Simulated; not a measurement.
The calculation used an electronic-structure code, DFT PBE, scalar-relativistic, plane waves, PAW. All cells share a 420 eV cutoff and Γ-centred k meshes spaced at most about 0.3 Å⁻¹ (about 0.25 or finer for metals, 2π included). No spin polarisation.

All energies are static (0 K, no zero-point motion).

**Question.** Order these relaxed structures of ScGe4 by energy, lowest first, with the energy over the lowest of them.
A.

```
CELL_PARAMETERS angstrom
6.01006 0.00000 0.00000
0.00000 6.01006 0.00000
0.00000 0.00000 2.91107
ATOMIC_POSITIONS crystal
Sc 0.00000 0.00000 0.50000
Ge 0.28725 0.71275 0.00000
Ge 0.71275 0.71275 0.00000
Ge 0.28725 0.28725 0.00000
Ge 0.71275 0.28725 0.00000
```

B.

```
CELL_PARAMETERS angstrom
-4.14462 4.14462 3.21276
4.14462 -4.14462 3.21276
4.14462 4.14462 -3.21276
ATOMIC_POSITIONS crystal
Sc 0.00000 0.00000 0.00000
Sc 0.50000 0.50000 0.00000
Ge 0.54320 0.04320 0.19851
Ge 0.84469 0.34469 0.80149
Ge 0.04320 0.84469 0.50000
Ge 0.34469 0.54320 0.50000
Ge 0.65531 0.45680 0.50000
Ge 0.95680 0.15531 0.50000
Ge 0.15531 0.65531 0.19851
Ge 0.45680 0.95680 0.80149
```

C.

```
CELL_PARAMETERS angstrom
4.00610 0.00000 0.00000
0.00000 6.22558 0.00000
-0.18051 0.00000 4.20074
ATOMIC_POSITIONS crystal
Sc 0.50000 0.48639 0.50000
Ge 0.79859 0.87787 0.72570
Ge 0.50000 0.18861 0.00000
Ge 0.20141 0.87787 0.27430
Ge 0.00000 0.48675 0.00000
```

**Answer.** A (0 meV/atom), C (68 meV/atom), B (301 meV/atom). Forms: A P4/mmm; C P2; B I4/mcm. Counting Ge atoms around Sc (those within 1.25 times the shortest such distance or 1.15 times the sum of covalent radii; a plus sign parts nearer from farther groups): A has Sc 8; C has Sc 8; B has Sc 8+8. A holds Ge–Ge units of three or more atoms (shortest 2.56 Å); C holds Ge–Ge chains (shortest 2.54 Å); B holds Ge–Ge bonds in all directions (shortest 2.44 Å). All come from invented guesses.

Cells relaxed within their symmetry can be saddle points. Some types were kept out of the candidates beforehand, so the set may lack a known form.
